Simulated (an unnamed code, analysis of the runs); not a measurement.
# A homologous series of junctions, from trans-(CH=CH)1 chain with direct metal-carbon ends, between Au (111) faces with adatoms, part 2 of 6

How fast does the conductance fall as the molecule grows?

unnamed code; DFT PBE, plane waves, PAW; relaxation of a junction, electrodes held but for their tips (the session's first sound run).

So far. Step 2 (Relaxing the junction, 78 atoms, molecule oligoene 1 …): The largest force component on a free atom ends at 0.005 eV/Å, under the limit of 0.05. The apex atoms end 4.92 Å apart, and their nearest bridge atoms lie at 2.05 Å (Au–C) and 2.05 Å (Au–C).

## 3. Transmission, 78 atoms, molecule oligoene 1, direct metal-carbon ends, units 1

This step: DFT PBE, plane waves, PAW; transmission of a junction between electrodes (unnamed code).

The cell is now read as a scatterer between two semi-infinite leads, named by two sites one period apart. The scattering states in its self-consistent potential are matched to the leads' states at each energy. A mesh across the current samples the surface zone of the faces.

File input.yaml:

```yaml
crystal:
  lattice:
    - [8.8246926292, 0.0, 0.0]
    - [4.4123463146, 7.6424079975, 0.0]
    - [0.0, 0.0, 26.1953966339]
  atoms:
    - { symbol: Au, position: [0.722222222, 0.722222222, 2.2e-09] }
    - { symbol: Au, position: [0.722222222, 0.055555556, 2.2e-09] }
    - { symbol: Au, position: [0.722222222, 0.388888889, 2.2e-09] }
    - { symbol: Au, position: [0.055555556, 0.722222222, 2.2e-09] }
    - { symbol: Au, position: [0.055555556, 0.055555556, 2.2e-09] }
    - { symbol: Au, position: [0.055555556, 0.388888889, 2.2e-09] }
    - { symbol: Au, position: [0.388888889, 0.722222222, 2.2e-09] }
    - { symbol: Au, position: [0.388888889, 0.055555556, 2.2e-09] }
    - { symbol: Au, position: [0.388888889, 0.388888889, 2.2e-09] }
    - { symbol: Au, position: [0.833333333, 0.833333333, 0.0916869942] }
    - { symbol: Au, position: [0.833333333, 0.166666667, 0.0916869942] }
    - { symbol: Au, position: [0.833333333, 0.5, 0.0916869942] }
    - { symbol: Au, position: [0.166666667, 0.833333333, 0.0916869942] }
    - { symbol: Au, position: [0.166666667, 0.166666667, 0.0916869942] }
    - { symbol: Au, position: [0.166666667, 0.5, 0.0916869942] }
    - { symbol: Au, position: [0.5, 0.833333333, 0.0916869942] }
    - { symbol: Au, position: [0.5, 0.166666667, 0.0916869942] }
    - { symbol: Au, position: [0.5, 0.5, 0.0916869942] }
    - { symbol: Au, position: [0.944444444, 0.944444444, 0.1833739862] }
    - { symbol: Au, position: [0.944444444, 0.277777778, 0.1833739862] }
    - { symbol: Au, position: [0.944444444, 0.611111111, 0.1833739862] }
    - { symbol: Au, position: [0.277777778, 0.944444444, 0.1833739862] }
    - { symbol: Au, position: [0.277777778, 0.277777778, 0.1833739862] }
    - { symbol: Au, position: [0.277777778, 0.611111111, 0.1833739862] }
    - { symbol: Au, position: [0.611111111, 0.944444444, 0.1833739862] }
    - { symbol: Au, position: [0.611111111, 0.277777778, 0.1833739862] }
    - { symbol: Au, position: [0.611111111, 0.611111111, 0.1833739862] }
    - { symbol: Au, position: [0.055555556, 0.055555556, 0.2750609782] }
    - { symbol: Au, position: [0.055555556, 0.388888889, 0.2750609782] }
    - { symbol: Au, position: [0.055555556, 0.722222222, 0.2750609782] }
    - { symbol: Au, position: [0.388888889, 0.055555556, 0.2750609782] }
    - { symbol: Au, position: [0.388888889, 0.388888889, 0.2750609782] }
    - { symbol: Au, position: [0.388888889, 0.722222222, 0.2750609782] }
    - { symbol: Au, position: [0.722222222, 0.055555556, 0.2750609782] }
    - { symbol: Au, position: [0.722222222, 0.388888889, 0.2750609782] }
    - { symbol: Au, position: [0.722222222, 0.722222222, 0.2750609782] }
    - { symbol: Au, position: [0.4963808653, 0.5014366176, 0.3602433589] }
    - { symbol: C, position: [0.4453031732, 0.5021061768, 0.4367013539] }
    - { symbol: C, position: [0.5546968268, 0.4978938232, 0.4716116585] }
    - { symbol: H, position: [0.3209270105, 0.5063299697, 0.4431922003] }
    - { symbol: H, position: [0.6790729895, 0.4936700303, 0.4651208122] }
    - { symbol: Au, position: [0.5036191347, 0.4985633824, 0.5480696535] }
    - { symbol: Au, position: [0.277777778, 0.277777778, 0.6332520342] }
    - { symbol: Au, position: [0.277777778, 0.611111111, 0.6332520342] }
    - { symbol: Au, position: [0.277777778, 0.944444444, 0.6332520342] }
    - { symbol: Au, position: [0.611111111, 0.277777778, 0.6332520342] }
    - { symbol: Au, position: [0.611111111, 0.611111111, 0.6332520342] }
    - { symbol: Au, position: [0.611111111, 0.944444444, 0.6332520342] }
    - { symbol: Au, position: [0.944444444, 0.277777778, 0.6332520342] }
    - { symbol: Au, position: [0.944444444, 0.611111111, 0.6332520342] }
    - { symbol: Au, position: [0.944444444, 0.944444444, 0.6332520342] }
    - { symbol: Au, position: [0.388888889, 0.388888889, 0.7249390262] }
    - { symbol: Au, position: [0.388888889, 0.722222222, 0.7249390262] }
    - { symbol: Au, position: [0.388888889, 0.055555556, 0.7249390262] }
    - { symbol: Au, position: [0.722222222, 0.388888889, 0.7249390262] }
    - { symbol: Au, position: [0.722222222, 0.722222222, 0.7249390262] }
    - { symbol: Au, position: [0.722222222, 0.055555556, 0.7249390262] }
    - { symbol: Au, position: [0.055555556, 0.388888889, 0.7249390262] }
    - { symbol: Au, position: [0.055555556, 0.722222222, 0.7249390262] }
    - { symbol: Au, position: [0.055555556, 0.055555556, 0.7249390262] }
    - { symbol: Au, position: [0.5, 0.5, 0.8166260182] }
    - { symbol: Au, position: [0.5, 0.833333333, 0.8166260182] }
    - { symbol: Au, position: [0.5, 0.166666667, 0.8166260182] }
    - { symbol: Au, position: [0.833333333, 0.5, 0.8166260182] }
    - { symbol: Au, position: [0.833333333, 0.833333333, 0.8166260182] }
    - { symbol: Au, position: [0.833333333, 0.166666667, 0.8166260182] }
    - { symbol: Au, position: [0.166666667, 0.5, 0.8166260182] }
    - { symbol: Au, position: [0.166666667, 0.833333333, 0.8166260182] }
    - { symbol: Au, position: [0.166666667, 0.166666667, 0.8166260182] }
    - { symbol: Au, position: [0.611111111, 0.611111111, 0.9083130102] }
    - { symbol: Au, position: [0.611111111, 0.944444444, 0.9083130102] }
    - { symbol: Au, position: [0.611111111, 0.277777778, 0.9083130102] }
    - { symbol: Au, position: [0.944444444, 0.611111111, 0.9083130102] }
    - { symbol: Au, position: [0.944444444, 0.944444444, 0.9083130102] }
    - { symbol: Au, position: [0.944444444, 0.277777778, 0.9083130102] }
    - { symbol: Au, position: [0.277777778, 0.611111111, 0.9083130102] }
    - { symbol: Au, position: [0.277777778, 0.944444444, 0.9083130102] }
    - { symbol: Au, position: [0.277777778, 0.277777778, 0.9083130102] }
kpoints:
  mp_grid: { grid: [4, 4, 1] }
scf:
  occupations: { method: fermi_dirac, width: 0.1 }
hamiltonian:
  xc: pbe
output:
  transmission: { leads: [[69, 0]], e_range: [-0.7, 0.7], de: 0.035, kmesh: [4, 4] }
  dos: { projected: true, e_range: [-5, 4] }
  write_potential: true
  write_density: true
  volumetric_format: npy
```

Run with:

```
> dft run input.yaml --threads 16 --pin off --max-ram 61440MiB --backend cuda --events-out ev --progress --plain --runs-dir out --max-vram 78GiB
```

Numbers of over 12 decimals in the logs are rounded to 6 here.

Log:

```text
[...]
Crystal: 78 atoms, lattice volume = 1766.667 Å³
Basis set: ecut = 420 eV, 34533 PW (Γ)
Bands: 850, of which v1, the nominal top of the filled ones, is band 708 counted from 1 (707 counted from 0)
Symmetry: 2 space group operations
[...]
k-points: 10 of 16
[...]
SCF iter   1: F=—  HF=-973576.344763 eV  |F-HF|=—  |Δ(HF+E_count)|=         —  Δρ=4.22e-3  dr2=1.43e1  ethr=1.77e-3  ⟨swp⟩=5.3  Hψ=30271  notcnv=0  defer=869
[...]
SCF iter   9: F=-973576.035613 eV  HF=-973576.035613 eV  |F-HF|=4.42e-9  |Δ(HF+E_count)|=   3.63e-8  Δρ=5.73e-7  dr2=1.07e-8  ethr=7.06e-12  ⟨swp⟩=2.6  Hψ=17053  notcnv=0
SCF 1 converged in 9 iterations: F = -973576.035613 eV  dr2 = 1.07e-8
[...]
transmission: 49 of 420 steps passed
transmission: 89 of 420 steps passed
[...]
transmission: 420 of 420 steps passed
[...]
SCF converged after 9 iterations
[...]
--- Transmission ---
  basis      : 595 plane waves across, 42 finite elements along
  points     : 10, standing for a mesh of 4 x 4
  on the GPU : 10 of these points
  filling    : by the input's occupations and mesh, since the crystals that have channels conduct as metals do. If one of these is a semiconductor, that mesh has misplaced its level
  energies   : 41 from -0.700000 to 0.700000 eV about the Fermi level, 0.035000 eV apart; the leads are filled to 0.000000 eV, and channels, transmission and decay are at 0.000000 eV
  crystal 0  : Au9, at the sites [69, 0], period 2.4018 Å, over 19.21 Å; its Hamiltonian steps by up to 20.6 meV
    offset         : up to 0.0000 Å between an atom of the period and one for which it stands
    filled         : 2.6 meV over the level at which it is neutral
    channels       : 7.687500e0 a spin
    conductance    : 8.8276e14 S/m² at 300 K; may be off by some 0.0 % by where its bands' edges are placed, 11.4 % from the k-mesh, 0.0 % from the distance to neutral
  junction   : crystal 0 to crystal 0, -0.50 to 23.29 Å
    transmission   : 8.031711e-1 a spin
    conductance    : 9.2183e13 S/m² at 300 K (7.9701e13 on every other point, 9.2429e13 on every other energy)
    error estimate : 0.3 % from the energy spacing and 0.9 % from band edges of the leads and from resonances (wavevectors taken as independent; lower de), 29.3 % from the k-mesh, 3.4 % from the steps of its leads' Hamiltonians or their offsets (lay more layers), 0.1 % from the distance to neutral
    resistance     : 9.7157e-3 Ω µm² beyond half of each lead's own
```

It took 2.9 min on 1 × NVIDIA GB200 with 16 threads of Arm Neoverse V2, shared host; peak memory 17 GiB.

Reading the cycles: dr2 is the Hartree energy of the density residual (eV), the measure of convergence; HF is the Harris–Foulkes estimate of the energy, which meets the free energy F at convergence.

Numbers from this step:

```
energy at zero smearing                                      : -973575.5546 eV
transmission at the energy nearest the Fermi level, one spin : 0.8032
step of the lead's Hamiltonian                               : 20.6 meV
conductance of the junction                                  : 0.8024 G₀
conductance of the bulk lead, a 3×3 cell, mean over the mesh : 7.684 G₀
channels of the bulk lead, one spin, mean over the mesh      : 7.688
```

The transmission, one spin by energy, zero at the Fermi level:

| energy (eV) | transmission, one spin |
| --- | --- |
| -0.700 | 1.02 |
| -0.665 | 1.01 |
| -0.630 | 1.01 |
| -0.595 | 1.00 |
| -0.560 | 0.996 |
| -0.525 | 0.989 |
| -0.490 | 0.981 |
| -0.420 | 0.965 |
| -0.385 | 0.957 |
| -0.350 | 0.949 |
| -0.315 | 0.946 |
| -0.280 | 0.954 |
| -0.245 | 0.950 |
| -0.210 | 0.898 |
| -0.175 | 0.874 |
| -0.140 | 0.859 |
| -0.105 | 0.845 |
| -0.070 | 0.832 |
| -0.035 | 0.818 |
| 0.000 | 0.803 |
| 0.035 | 0.788 |
| 0.070 | 0.771 |
| 0.105 | 0.753 |
| 0.140 | 0.728 |
| 0.175 | 0.701 |
| 0.210 | 0.618 |
| 0.245 | 0.639 |
| 0.280 | 0.687 |
| 0.315 | 0.819 |
| 0.350 | 0.841 |
| 0.385 | 0.597 |
| 0.420 | 0.510 |
| 0.490 | 0.458 |
| 0.525 | 0.446 |
| 0.560 | 0.446 |
| 0.595 | 0.481 |
| 0.630 | 0.626 |
| 0.665 | 0.768 |
| 0.700 | 0.661 |

The open channels of the lead, one spin by energy, zero at the Fermi level:

| energy (eV) | open channels of the lead, one spin |
| --- | --- |
| -0.700 | 5.69 |
| -0.630 | 5.81 |
| -0.560 | 5.81 |
| -0.490 | 5.81 |
| -0.420 | 6.56 |
| -0.350 | 6.56 |
| -0.315 | 7.31 |
| -0.245 | 7.69 |
| -0.175 | 7.69 |
| -0.105 | 7.69 |
| -0.035 | 7.69 |
| 0.000 | 7.69 |
| 0.035 | 7.69 |
| 0.105 | 7.69 |
| 0.175 | 7.69 |
| 0.245 | 7.31 |
| 0.315 | 7.19 |
| 0.350 | 7.31 |
| 0.420 | 7.31 |
| 0.490 | 7.31 |
| 0.560 | 7.31 |
| 0.630 | 7.31 |
| 0.700 | 7.31 |

The planar mean of the electrostatic potential energy, less the Fermi level oscillates, so the rows of the table below give means over windows of 2.47 Å about each position, cut where the curve ends. Its maxima inside the range that stand out by 2 % of the span (Å: eV): 1.2: 0.897, 3.6: 0.912, 6.1: 0.774, 8.7: 3.24, 10.8: 4.66, 13.1: 4.7, 15.1: 3.25, 17.8: 0.961, 20.2: 0.909, 22.6: 0.9, 25.0: 0.892. Its minima: 2.5: -16.1, 4.8: -16.2, 7.3: -15.9, 9.3: 2.77, 11.5: 3.27, 14.4: 2.77, 16.6: -16.0, 18.9: -16.1, 21.4: -16.2, 23.9: -16.1.

The planar mean of the electrostatic potential energy, less the Fermi level by z; means over each step:

| z (Å) | planar mean of the electrostatic potential energy, less the Fermi level (eV) |
| --- | --- |
| 1.24 | -8.03 |
| 3.71 | -8.05 |
| 6.17 | -7.98 |
| 8.64 | -0.472 |
| 11.11 | 3.85 |
| 13.58 | 3.70 |
| 16.05 | -6.29 |
| 18.52 | -7.75 |
| 20.99 | -7.70 |
| 23.46 | -7.65 |
| 25.93 | -5.39 |

By hand: the program gives 9.2183 × 10^13 S/m² over the cell's cross-section of 67.44 Å² = 6.744 × 10^-19 m², so one cell conducts 6.217 × 10^-5 S. Divided by G0 = 2e²/h = 7.748 × 10^-5 S this is 0.802 G0, a resistance of 16.1 kΩ.

The conductance is 0.802 G₀. The value hangs on where a semilocal functional puts the molecule's levels, which is known only roughly. The lead's Hamiltonian steps by 20.6 meV, which the program lets pass, though it counts in the error estimate. The largest term of the program's error estimate is 29 %, from the k-mesh.

## 4. Landauer integrals, 78 atoms

This step: Landauer integrals over the computed T(E), interpolated linearly between its energies (analysis of the runs above).

Conductance and thermopower are moments of T(E) over the thermal window; sliding the window along E stands for a gate that leaves T(E) rigid.

Numbers from this step:

* conductance at 300 K, interpolated from T(E): 0.8024 G₀
* thermopower at 300 K: 4.066 μV/K
* Lorenz number over L0: 0.9946

T(E) held rigid; rough near sharp steps of T(E). Conductance at 300 K against shift of the leads' level:

| shift of the leads' level (eV) | conductance at 300 K (G₀) |
| --- | --- |
| -0.350 | 0.952 |
| -0.300 | 0.947 |
| -0.250 | 0.932 |
| -0.200 | 0.898 |
| -0.150 | 0.867 |
| -0.100 | 0.844 |
| -0.050 | 0.824 |
| 0.000 | 0.802 |
| 0.050 | 0.779 |
| 0.100 | 0.751 |
| 0.150 | 0.713 |
| 0.200 | 0.672 |
| 0.250 | 0.678 |
| 0.300 | 0.732 |
| 0.350 | 0.720 |

T(E) held rigid; rough near sharp steps of T(E). Thermopower at 300 K against shift of the leads' level:

| shift of the leads' level (eV) | thermopower at 300 K (μV/K) |
| --- | --- |
| -0.350 | 1.12 |
| -0.300 | 1.41 |
| -0.250 | 3.9 |
| -0.200 | 5.43 |
| -0.150 | 4.47 |
| -0.100 | 3.76 |
| -0.050 | 3.71 |
| 0.000 | 4.07 |
| 0.050 | 4.83 |
| 0.100 | 6.28 |
| 0.150 | 8.04 |
| 0.200 | 4.62 |
| 0.250 | -6.57 |
| 0.300 | -5.70 |
| 0.350 | 14.6 |

The two levels move by half the bias each and T(E) is held rigid. Table of current from the zero-bias T(E) by bias:

| bias (V) | current from the zero-bias T(E) (μA) |
| --- | --- |
| 0.000 | 0 |
| 0.100 | 6.21 |
| 0.200 | 12.4 |
| 0.300 | 18.6 |
| 0.400 | 24.7 |
| 0.500 | 30.8 |
| 0.600 | 37.2 |
| 0.700 | 43.7 |
| 0.800 | 50.0 |

By hand, Mott's formula: S = −(π²k²T/3e) d ln T/dE, and π²k²T/3e = 7.33 μV/K × eV at 300 K. The computed T is 0.832 at -0.070 eV and 0.771 at +0.070 eV, so d ln T/dE ≈ -0.540 per eV and S ≈ 3.96 μV/K, against 4.07 from the integrals.

The thermopower is 4.07 μV/K. The Lorenz ratio is 0.99, where the Wiedemann-Franz law gives 1. These values rest on a semilocal level alignment and on the mesh across the current. Moving the level by up to 0.1 eV either way gives 3.7 to 6.3 μV/K.

(Part 2 of 6 ends here.)

[Logs are printed without paths, hosts, clocks, repeated set-up lines and the standing remarks that a program may print on its own settings, such as how far it seeks lower states.]

[Hosts, paths, dates, database ids (printed as entryN), source tags and the programs' standing remarks are cut or masked in the printed files.]
